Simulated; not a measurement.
Al2InSb3 (P3m1)

Theory: DFT PBE, scalar-relativistic, plane waves, PAW.

Cutoff 420 eV; k points 12×12×4 on the computed 6-atom cell (Γ-centred); Gaussian smearing, width 0.02 eV; no spin polarisation.

The structure is relaxed at this level of theory with its symmetry kept, and needn't be the ground state of this composition.

Space group P3m1 (No. 156), trigonal, a = 4.493 Å, c = 11.027 Å. Al on its first site is surrounded by 4 Sb at 2.68–2.73 Å; Al on its second site is surrounded by 4 Sb at 2.70–2.73 Å; around In lie 4 Sb at 2.81–2.86 Å; Sb on its first site is surrounded by 3 Al at 2.73 Å and 1 In at 2.86 Å; around Sb on its second site lie 1 Al at 2.68 Å and 3 In at 2.81 Å; around Sb on its third site lie 4 Al at 2.70–2.73 Å.

| Quantity | Value |
| --- | --- |
| Volume per atom | 32.14 Å³ |
| Formation energy from the elements' standard states (uncorrected) | -0.142 eV/atom |
| Kohn–Sham band gap | 0.44 eV |
| Orbital (Löwdin) character of the top 1 eV of the valence band | Sb 5p 73 %, In 5p 13 %, Al 3p 10 % |
| Orbital (Löwdin) character of the lowest 1 eV of the conduction band | Al 3p 26 %, Sb 5p 21 %, Al 3s 18 %, Sb 5s 14 %, In 5s 9 %, unprojected 6 % |
| Bulk modulus | 44 GPa |
| Its pressure derivative | 4.6 |
| Bader charge by site (e) | Al (1 in the cell) 1.59, Al (1 in the cell) 1.58, In (1 in the cell) 0.45, Sb (1 in the cell) -1.29, Sb (1 in the cell) -0.76, Sb (1 in the cell) -1.57 |

Spin-orbit coupling is left out, which matters for the bands of heavy elements.

The cell was found from a structure generator's guess, not taken from experiment. Kohn–Sham gaps at this level usually fall short of measured ones. Löwdin shares on free-atom orbitals overweight diffuse shells in the empty bands.

Wall-clock times with 6 atoms in the input, where recorded: PBE cell relaxation, 29 s; PBE single point, 96 s. They ran on 4 threads of Arm Neoverse V2. Launch command: `dft run input.yaml --threads 4 --pin off --max-ram 8192MiB --backend cpu --events-out ev --progress --plain --runs-dir out`. The times give a sense of scale, and aren't a controlled comparison. The hosts were shared, and the program was a development build.
